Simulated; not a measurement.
Structure search: one BiSe4 candidate

Theory: DFT PBE, scalar-relativistic, plane waves, PAW. Cutoff 420 eV, Gaussian smearing, Γ-centred meshes. Cell and atoms relax first on a coarse mesh, the cell is then made exact in the group found at 0.06 to 0.08 Å, and last on a converged mesh; the steps can't lower the symmetry of their start. No spin polarisation.

The guess for BiSe4 was proposed by analogy with related compounds (R-3m, No. 166). Its size is a guess.

```
CELL_PARAMETERS angstrom
2.05000 1.18357 18.83333
-2.05000 1.18357 18.83333
0.00000 -2.36714 18.83333
ATOMIC_POSITIONS crystal
Bi 0.29970 0.29970 0.29970
Bi 0.70030 0.70030 0.70030
Se 0.60480 0.60480 0.60480
Se 0.39520 0.39520 0.39520
Se 0.00000 0.00000 0.00000
Se 0.80120 0.80120 0.80120
Se 0.50000 0.50000 0.50000
Se 0.19880 0.19880 0.19880
Se 0.89910 0.89910 0.89910
Se 0.10090 0.10090 0.10090
```

Energies over the elements count from the elements' standard structures at the same level, with no fitted energy shifts.

Problem. Which structure results?

Solution. The symmetry stays R-3m (No. 166). The volume per atom grows by 4.1 %, from 27.4 to 28.6 Å³. The shortest distance goes from 2.85 Å (Bi–Se) to 2.67 Å (Se–Se). Conventional cell: a = 4.144 Å, c = 57.592 Å. Bi is surrounded by 3 Se at 2.87 Å and 3 Se at 3.10 Å; Se on a site of symmetry 3m is surrounded by 3 Bi at 2.87 Å; around Se on a site of symmetry -3m lie 6 Bi at 3.10 Å; around Se on a second site of symmetry 3m lie 3 Se at 2.67 Å and 3 Se at 2.90 Å; Se on a second site of symmetry -3m is surrounded by 6 Se at 2.90 Å; 1 more site not described.

```cif
data_structure
_symmetry_space_group_name_H-M 'R-3m:H'
_symmetry_Int_Tables_number 166
_cell_length_a 4.1442
_cell_length_b 4.1442
_cell_length_c 57.5919
_cell_angle_alpha 90.000
_cell_angle_beta 90.000
_cell_angle_gamma 120.000
_cell_volume 856.59
loop_
_atom_site_label
_atom_site_type_symbol
_atom_site_symmetry_multiplicity
_atom_site_Wyckoff_symbol
_atom_site_fract_x
_atom_site_fract_y
_atom_site_fract_z
_atom_site_occupancy
Bi1 Bi 6 c 0.33333 0.66667 0.96587 1
Se1 Se 6 c 0.66667 0.33333 0.93831 1
Se2 Se 3 a 0.00000 0.00000 0.00000 1
Se3 Se 6 c 0.00000 0.00000 0.80475 1
Se4 Se 3 b 0.66667 0.33333 0.83333 1
Se5 Se 6 c 0.00000 0.00000 0.88236 1
```

Problem. Give its energy and gap.

Solution.

| Quantity | Value |
| --- | --- |
| Energy over the elements | −0.05 eV/atom |
| Gap on the 12×12×12 mesh of the 10-atom cell | 0 eV (a metal) |

The last run used Gaussian smearing of 0.10 eV. No dispersion correction is applied, so the spacing and binding between layers, chains or molecules are poorly described. These runs have no spin–orbit coupling, which can matter for Bi. The reference form of Se is held partly by dispersion forces, which this level lacks. Symmetry constrained the relaxation, so the result can be a saddle point. Another cell of the same search, in P4/mcc, lies 31 meV/atom lower, so this cell isn't the stable form at this level.

Run times: 3 of the runs behind this (PBE cell relaxation; inputs of 10 atoms) took 6.8 to 14 min of wall time each, on 1 to 4 threads of Intel Xeon at 2.5 GHz (Skylake/Cascade Lake). Launch command of the longest: `dft run input.yaml --threads 4 --pin off --max-ram 10240MiB --backend cpu --events-out ev --progress --plain --runs-dir out`. The hosts were shared with other jobs. The program was a development build.
